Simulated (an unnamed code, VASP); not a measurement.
# Ga4HN4 in VASP and in the unnamed code

```
CELL_PARAMETERS angstrom
3.18900 0.00000 0.00000
0.00000 5.18500 0.00000
0.00000 0.00000 25.20585
ATOMIC_POSITIONS crystal
N 0.00000 0.13153 0.31817
N 0.50000 0.62300 0.35391
N 0.50000 0.12433 0.42707
N 0.00000 0.62359 0.46495
N 0.00000 0.12502 0.53829
N 0.50000 0.62246 0.57629
N 0.50000 0.12872 0.65014
N 0.00000 0.62201 0.68727
Ga 0.00000 0.51379 0.31358
Ga 0.50000 0.00000 0.35391
Ga 0.50000 0.50312 0.42738
Ga 0.00000 0.00104 0.46442
Ga 0.00000 0.50451 0.53933
Ga 0.50000 0.99805 0.57408
Ga 0.50000 0.50540 0.65396
Ga 0.00000 0.96977 0.67625
H 0.00000 0.05903 0.28026
H 0.00000 0.60810 0.25430
```

Alike in both runs: functional PBE; k mesh 4 × 2 × 1; no spin polarisation.

The unnamed code relaxed the structure, and its values are those at the end. VASP's run is a single point on that final structure, the one shown.

|  | VASP | unnamed code |
| --- | --- | --- |
| version | VASP 6.6.1 | unnamed code |
| potentials or method | VASP PAW PBE potentials, release 64 (N, Ga_d, H) | scalar-relativistic, plane waves, PAW |
| plane-wave cutoff (eV) | 520 | 420 |
| occupations | gaussian, width 0.01 eV | fixed |
| valence electrons in the cell | 146 | 146 |

|  | VASP | unnamed code | unnamed code less VASP |
| --- | --- | --- | --- |
| gap on the k mesh at the Fermi level (eV) | 1.75 | 1.75 | +0.002 |
| least direct gap on the mesh (eV) | 1.75 | 1.75 | +0.002 |
| rms of the force components (eV/Å) | 0.035 | 0.034 | -0.0012 |

The unnamed code warned: «xc_potential_rough_in_thin_density».

Caveats: the k mesh is coarse (spacing up to 0.61 Å⁻¹), so the values aren't converged. A hybrid or GW would open this gap; PBE tends to underestimate it.

How long it took:

|  | VASP | unnamed code |
| --- | --- | --- |
| wall time | not given | 27 s |
| run on | 1 core | 8 threads |
| processor | Intel Xeon 6975P-C (Granite Rapids) | Intel Xeon Platinum 8175M (Skylake/Cascade Lake) |
| launch command | `mpirun -np 1 vasp_std > vasp.out` | `dft run input.yaml --threads 8 --pin off --max-ram 12288MiB --backend cpu --events-out ev --progress --plain --runs-dir out` |

Each run was timed once on a host shared with other jobs, which can slow it. The unnamed code's time covers its whole relaxation, of 6 steps. The unnamed code was a development build.
